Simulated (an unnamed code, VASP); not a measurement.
**Cross-check of HfZnO3 between VASP and the unnamed code**

Aim: how closely do two programs agree when they are given the same cell, functional and k mesh? The cell is generated by rule, not measured, and may not be a known phase. The cell is taken from a series of runs on this material, whose earlier steps may have relaxed, scaled, displaced or heated it; both programs get it as it stands.

Main program and level: unnamed code; plane waves, with VASP 6.6.1 beside it; PBEsol.

The structure was built from a prototype and need not be the compound's stable phase.

### Step 1. The starting structure

The structure is tetragonal, space group I4/mcm (No. 140). Conventional cell: a = 5.724 Å, b = 5.724 Å, c = 16.189 Å, α = 90.00°, β = 90.00°, γ = 90.00°. Zn has 8 O at 2.81 to 2.86 Å nearest. Nearest to Zn lie 8 O at 2.81 to 2.86 Å. Hf has 6 O at 2.02 to 2.03 Å nearest. O has 2 Hf at 2.03 Å nearest. O has 2 Hf at 2.02 Å nearest. O has 2 Hf at 2.02 Å nearest. Farther neighbours and most contacts between anions are not listed.

### Step 2. VASP: single point, PBEsol, pair 1

With cell and atoms fixed, the geometry can't cause a difference; cores, projectors, grids and the points listed under the comparison can.

Lines of VASP's logs that name or quote its potential files are left out.

File INCAR:

```
SYSTEM = HfZnO3
PREC = Accurate
ENCUT = 600
EDIFF = 1E-06
NELM = 120
ISMEAR = 1
SIGMA = 0.2
LREAL = .FALSE.
ALGO = Normal
GGA = PS
NBANDS = 100
LASPH = .TRUE.
LORBIT = 11
LWAVE = .FALSE.
LCHARG = .FALSE.
ISIF = 2
GGA_COMPAT = .FALSE.
KPAR = 4
```

File POSCAR:

```
HfZnO3
1.0
    0.0000000000     -4.0471878570     -4.0471878570
    0.0000000000     -4.0471878570      4.0471878570
   -8.0943757141     -4.0471878570      0.0000000000
Zn Hf O
4 4 12
Direct
    0.2500000000      0.2500000000      0.5000000000
    0.7500000000      0.7500000000      0.5000000000
    0.0000000000      0.0000000000      0.0000000000
    0.5000000000      0.5000000000      0.0000000000
    0.3750000000      0.8750000000      0.2500000000
    0.8750000000      0.3750000000      0.2500000000
    0.1250000000      0.6250000000      0.7500000000
    0.6250000000      0.1250000000      0.7500000000
    0.6151165942      0.6151165942      0.2500000000
    0.1348834058      0.1348834058      0.2500000000
    0.3848834058      0.3848834058      0.7500000000
    0.8651165942      0.8651165942      0.7500000000
    0.6348834058      0.1151165942      0.2500000000
    0.1151165942      0.6348834058      0.2500000000
    0.3651165942      0.8848834058      0.7500000000
    0.8848834058      0.3651165942      0.7500000000
    0.5000000000      0.0000000000      0.0000000000
    0.0000000000      0.5000000000      0.0000000000
    0.2500000000      0.7500000000      0.5000000000
    0.7500000000      0.2500000000      0.5000000000
```

File KPOINTS:

```
Automatic mesh
0
Gamma
8 8 8
0 0 0
```

PAW data sets: Zn, Hf_pv and O (PBE family, release 64).

Command:

```
> mpirun -np 4 vasp_std
```

Numbers of over 12 decimals in the logs are rounded to 6 here.

The log of the run:

```text
[banner, memory and clock lines left out]
running    4 mpi-ranks, on    1 nodes
 distrk:  each k-point on    1 cores,    4 groups
 distr:  one band on    1 cores,    1 groups

 POSCAR found type information on POSCAR ZnHfO
 POSCAR found :  3 types and      20 ions
|                                                                             |
|               ----> ADVICE to this user running VASP <----                  |
|                                                                             |
|     You have a (more or less) 'large supercell' and for larger cells it     |
|     might be more efficient to use real-space projection operators.         |
|     Therefore, try LREAL= Auto in the INCAR file.                           |
|     Mind: For very accurate calculation, you might also keep the            |
|     reciprocal projection scheme (i.e. LREAL=.FALSE.).                      |
|                                                                             |

|                                                                             |
|               ----> ADVICE to this user running VASP <----                  |
|                                                                             |
|     You enforced a specific xc type in the INCAR file but a different       |
|     [... a line on the potential file left out ...]
|     I HOPE YOU KNOW WHAT YOU ARE DOING!                                     |
|                                                                             |

 LDA part: xc-table for (Slater+PW92), standard interpolation
 POSCAR, INCAR and KPOINTS ok, starting setup
 FFT: planning ... GRIDC
 FFT: planning ... GRID_SOFT
 FFT: planning ... GRID
 WAVECAR not read
 entering main loop
       N       E                     dE             d eps       ncg     rms          rms(c)
DAV:   1     0.209640287006E+04    0.20964E+04   -0.81634E+04 11800   0.207E+03
DAV:   2     0.214554961390E+03   -0.18818E+04   -0.17696E+04 12328   0.569E+02
DAV:   3    -0.155895325792E+03   -0.37045E+03   -0.34404E+03 13112   0.221E+02
DAV:   4    -0.184094407144E+03   -0.28199E+02   -0.27892E+02 13432   0.647E+01
DAV:   5    -0.184851864624E+03   -0.75746E+00   -0.75361E+00 14600   0.106E+01    0.149E+02
DAV:   6    -0.151794087185E+03    0.33058E+02   -0.11077E+02 16976   0.638E+01    0.122E+02
DAV:   7    -0.151632216494E+03    0.16187E+00   -0.21638E+01 13504   0.156E+01    0.436E+01
DAV:   8    -0.151500915213E+03    0.13130E+00   -0.72817E-01 15632   0.476E+00    0.462E+00
DAV:   9    -0.151474411392E+03    0.26504E-01   -0.23074E-01 13772   0.195E+00    0.218E+00
DAV:  10    -0.151471214319E+03    0.31971E-02   -0.22428E-02 15712   0.712E-01    0.194E+00
DAV:  11    -0.151471387214E+03   -0.17290E-03   -0.27611E-03 14184   0.249E-01    0.103E+00
DAV:  12    -0.151471208371E+03    0.17884E-03   -0.11873E-03 15804   0.251E-01    0.657E-01
DAV:  13    -0.151470977892E+03    0.23048E-03   -0.17853E-03 14812   0.217E-01    0.129E-01
DAV:  14    -0.151470969337E+03    0.85552E-05   -0.14275E-04 13956   0.575E-02    0.685E-02
DAV:  15    -0.151470969287E+03    0.49378E-07   -0.11911E-05 13904   0.137E-02    0.167E-02
DAV:  16    -0.151470970343E+03   -0.10556E-05   -0.40091E-06 11808   0.137E-02    0.392E-02
DAV:  17    -0.151470970832E+03   -0.48943E-06   -0.56862E-06 13060   0.143E-02
   1 F= -.15147097E+03 E0= -.15147465E+03  d E =0.110241E-01
```

OUTCAR, selected parts (step 2):

```text
ion  position               nearest neighbor table
   1  0.250  0.250  0.500-
   2  0.750  0.750  0.500-
   3  0.000  0.000  0.000-
   4  0.500  0.500  0.000-
   5  0.375  0.875  0.250-  17 2.02  19 2.02  13 2.03  14 2.03   9 2.03  10 2.03
   6  0.875  0.375  0.250-  18 2.02  20 2.02  13 2.03  14 2.03   9 2.03  10 2.03
   7  0.125  0.625  0.750-  18 2.02  19 2.02  15 2.03  16 2.03  11 2.03  12 2.03
   8  0.625  0.125  0.750-  17 2.02  20 2.02  15 2.03  16 2.03  11 2.03  12 2.03
   9  0.615  0.615  0.250-   5 2.03   6 2.03
  10  0.135  0.135  0.250-   5 2.03   6 2.03
  11  0.385  0.385  0.750-   7 2.03   8 2.03
  12  0.865  0.865  0.750-   7 2.03   8 2.03
  13  0.635  0.115  0.250-   5 2.03   6 2.03
  14  0.115  0.635  0.250-   5 2.03   6 2.03
  15  0.365  0.885  0.750-   7 2.03   8 2.03
  16  0.885  0.365  0.750-   7 2.03   8 2.03
  17  0.500  0.000  0.000-   5 2.02   8 2.02
  18  0.000  0.500  0.000-   6 2.02   7 2.02
  19  0.250  0.750  0.500-   5 2.02   7 2.02
  20  0.750  0.250  0.500-   6 2.02   8 2.02

  LATTYP: Found a body centered tetragonal cell.
 ALAT       =     5.7235879568
 C/A-ratio  =     2.8284271248

 Subroutine GETGRP returns: Found 16 space group operations
 (whereof  8 operations were pure point group operations)

The static configuration has the point symmetry D_2h.
 The point group associated with its full space group is D_4h.

 Found     59 irreducible k-points:

   k-points           NKPTS =     59   k-points in BZ     NKDIM =     59   number of bands    NBANDS=    100

   dimension x,y,z NGX =    48 NGY =   48 NGZ =   72
   dimension x,y,z NGXF=    96 NGYF=   96 NGZF=  144

   ENCUT  =  600.0 eV  44.10 Ry    6.64 a.u.  11.43 11.43 18.07*2*pi/ulx,y,z

   NELECT =     160.0000    total number of electrons

 k-points in reciprocal lattice and weights: Automatic mesh
   0.00000000  0.00000000  0.00000000       0.002
   0.12500000  0.00000000  0.00000000       0.016
   0.25000000  0.00000000  0.00000000       0.016
   0.37500000  0.00000000  0.00000000       0.016
   0.50000000  0.00000000  0.00000000       0.008
   0.12500000  0.12500000  0.00000000       0.016
   0.25000000  0.12500000  0.00000000       0.031
   0.37500000  0.12500000  0.00000000       0.031
   0.50000000  0.12500000 -0.00000000       0.031
[...]
-0.12500000 -0.12500000  0.37500000       0.008
   0.00000000  0.00000000  0.50000000       0.002

 average (electrostatic) potential at core
       1 -37.4304       2 -37.4304       3 -37.4326       4 -37.4326       5 -38.1772
       6 -38.1772       7 -38.1772       8 -38.1772       9 -72.1028      10 -72.1028
      11 -72.1028      12 -72.1028      13 -72.1028      14 -72.1028      15 -72.1028
      16 -72.1028      17 -72.0879      18 -72.0879      19 -72.0826      20 -72.0826

 E-fermi :   1.3923

 k-point     1 :       0.0000    0.0000    0.0000
  band No.  band energies     occupation
    ...
     77       0.9619      2.00949
     78       0.9619      2.00949
     79       0.9707      2.01110
     80       1.3417      1.41362
     81       1.3854      1.05818
     82       1.9997     -0.00015
     83       2.0100     -0.00011
     84       3.5196     -0.00000
     85       5.8106      0.00000
     86       5.8367      0.00000
    ...

 k-point     2 :       0.1250    0.0000    0.0000
  band No.  band energies     occupation
    ...
     77       0.9713      2.01123
     78       0.9757      2.01211
     79       1.0279      2.02718
     80       1.2913      1.74546
     81       1.3674      1.20874
     82       1.9253     -0.00107
     83       2.2814     -0.00000
     84       3.4444     -0.00000
     85       5.9420      0.00000
     86       5.9606      0.00000
    ...

 k-point     3 :       0.2500    0.0000    0.0000
  band No.  band energies     occupation
    ...
     76       0.7524      2.00006
     77       1.0097      2.02095
     78       1.0172      2.02342
     79       1.1151      2.06453
     80       1.1607      2.06942
     81       1.5700     -0.01875
     82       2.0537     -0.00003
     83       2.6314     -0.00000
     84       3.2557     -0.00000
     85       6.2270      0.00000
    ...

  Total       -3.6717383     -3.3650955     -3.3650955      0.0000000      0.0000000      0.0000000
  in kB      -22.1851426    -20.3323649    -20.3323649      0.0000000      0.0000000      0.0000000
  external PRESSURE =     -20.9499575 kB  Pullay stress =       0.0000000 kB

  energy-cutoff  :      600.00
  volume of cell :      265.17
      direct lattice vectors                 reciprocal lattice vectors
     0.000000000 -4.047187857 -4.047187857     0.061771286 -0.123542573 -0.123542573
     0.000000000 -4.047187857  4.047187857     0.061771286 -0.123542573  0.123542573
    -8.094375714 -4.047187857  0.000000000    -0.123542573  0.000000000  0.000000000

 POSITION                                       TOTAL-FORCE (eV/Angst)
 -----------------------------------------------------------------------------------
     -4.04719     -4.04719      0.00000         0.000000      0.000000     -0.000000
     -4.04719     -8.09438      0.00000         0.000000      0.000000      0.000000
      0.00000      0.00000      0.00000        -0.000000      0.000000      0.000000
      0.00000     -4.04719      0.00000        -0.000000      0.000000      0.000000
     -2.02359     -6.07078      2.02359        -0.002811      0.000000      0.000000
     -2.02359     -6.07078     -2.02359        -0.002811      0.000000      0.000000
     -6.07078     -6.07078      2.02359         0.002811      0.000000      0.000000
     -6.07078     -6.07078     -2.02359         0.002811      0.000000      0.000000
     -2.02359     -5.99078      0.00000         0.000954      0.543328      0.000000
     -2.02359     -2.10359      0.00000         0.000954     -0.543328      0.000000
     -6.07078     -6.15078      0.00000        -0.000954     -0.543328      0.000000
     -6.07078    -10.03797      0.00000        -0.000954      0.543328      0.000000
     -2.02359     -4.04719     -2.10359         0.000954      0.000000     -0.543328
     -2.02359     -4.04719      2.10359         0.000954      0.000000      0.543328
     -6.07078     -8.09438      2.10359        -0.000954      0.000000      0.543328
     -6.07078     -8.09438     -2.10359        -0.000954      0.000000     -0.543328
      0.00000     -2.02359     -2.02359        -0.000000      0.000000      0.000000
      0.00000     -2.02359      2.02359        -0.000000      0.000000      0.000000
     -4.04719     -6.07078      2.02359         0.000000      0.000000      0.000000
     -4.04719     -6.07078     -2.02359         0.000000      0.000000     -0.000000
 -----------------------------------------------------------------------------------
    total drift:                               -0.000000     -0.000000      0.000000

  FREE ENERGIE OF THE ION-ELECTRON SYSTEM (eV)
  ---------------------------------------------------
  free  energy   TOTEN  =      -151.4709708322 eV

  energy  without entropy=     -151.4819949285  energy(sigma->0) =     -151.47464553

 total charge
# of ion       s       p       d       tot
------------------------------------------
    1        0.331   0.122   9.804  10.257
    2        0.331   0.122   9.804  10.257
    3        0.331   0.122   9.804  10.257
    4        0.331   0.122   9.804  10.257
    5        0.368   6.857   1.626   8.851
    6        0.368   6.857   1.626   8.851
    7        0.368   6.857   1.626   8.851
    8        0.368   6.857   1.626   8.851
    9        1.567   3.442   0.000   5.009
   10        1.567   3.442   0.000   5.009
   11        1.567   3.442   0.000   5.009
   12        1.567   3.442   0.000   5.009
   13        1.567   3.442   0.000   5.009
   14        1.567   3.442   0.000   5.009
   15        1.567   3.442   0.000   5.009
   16        1.567   3.442   0.000   5.009
   17        1.567   3.443   0.000   5.011
   18        1.567   3.443   0.000   5.011
   19        1.567   3.444   0.000   5.011
   20        1.567   3.444   0.000   5.011
--------------------------------------------------
tot         21.604  69.222  45.720 136.546

[... 3 further parts left out ...]
```

Harder data sets than Hf_pv exist (the GW ones), and pressures, volumes and forces can shift noticeably with them.

(Part 1 of 3 ends here.)

[Lines on the potential files, build, host, timing and source positions are cut from VASP's logs without a mark.]

[Logs are printed without paths, hosts, clocks, repeated set-up lines and the standing remarks that a program may print on its own settings, such as how far it seeks lower states.]

[Hosts, paths, dates, database ids (printed as entryN), source tags and the programs' standing remarks are cut or masked in the printed files.]

[VASP runs that did not converge can be left out without a line of their own.]
